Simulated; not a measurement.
CaF2 built on the fluorite prototype, relaxed with r2SCAN: the symmetry is Fm-3m (No. 225, cubic); a = 5.439 Å in the conventional setting, 13.41 Å³ an atom. Around Ca lie 8 F at 2.36 Å; around F lie 4 Ca at 2.36 Å. It was then strained (uniaxial along z, other directions held), atoms relaxed again within the symmetry left. Unstrained, HSE06 gives 9.449 eV (X → Γ, 6×6×6 mesh), and the band edges keep their places in every row. Only one sign of strain is shown, since it lowers the symmetry, and equivalent edge states can then move with another slope on the other side. Stress is positive in compression. (Simulation; spin polarisation is off.)

Axes as in this cell:
```xyz
3
Lattice="0.0000 2.7196 2.7196 2.7196 0.0000 2.7196 2.7196 2.7196 0.0000" Properties=species:S:1:pos:R:3 pbc="T T T"
Ca    0.0000    0.0000    0.0000
F     1.3598    1.3598    1.3598
F     4.0794    4.0794    4.0794
```

```csv
strain (%),ε,"ΔE_g, HSE06 (eV)","Δσ_zz, r2SCAN (GPa)"
+0.71,+0.0071,-0.060,-1.20
+1.0,+0.0100,-0.084,-1.68
+3.0,+0.0300,-0.262,-4.84
```

Problem. Fit ΔE_g = a x + b x² to these rows by least squares, with x = ε.

Solution. The normal equations take Σx² = 1.050e-03, Σx³ = 2.836e-05, Σx⁴ = 8.225e-07, ΣxΔE = -9.126e-03 and Σx²ΔE = -2.472e-04, and give a = -8.29 eV, b = -14.9 eV; the largest residual is 0.000 eV.

Problem. Fit the change of σ_zz in the same way.

Solution. Δσ_zz = -171.4 x + (334) x² GPa. The slope, 171 GPa, is C₁₁ in these axes.

Problem. Predict the withheld row at +1.88 % (x = +0.0188).

Solution. ΔE_g ≈ -8.29 × (+0.0188) + (-14.9) × (+0.0188)² = -0.161 eV, and Δσ_zz ≈ -3.10 GPa. The runs give -0.161 eV and -3.10 GPa, off by 0.000 eV and 0.00 GPa.

Wall-clock times with 3 atoms in the input: r2SCAN single point (5 runs), 1.5 to 9.3 s each on 2 to 4 threads; HSE06 single point (5 runs), 13 s to 2.5 min each on 2 to 4 threads, plus one NVIDIA H100 GPU for one of the runs. They ran on 2 to 4 threads of AMD EPYC 7R13 (Zen 3) or Arm Neoverse V2 (where recorded), plus one NVIDIA H100 GPU for one of the runs. Each time covers all that its run computed. Some hosts were shared, so the times are rough. The program was a development build.
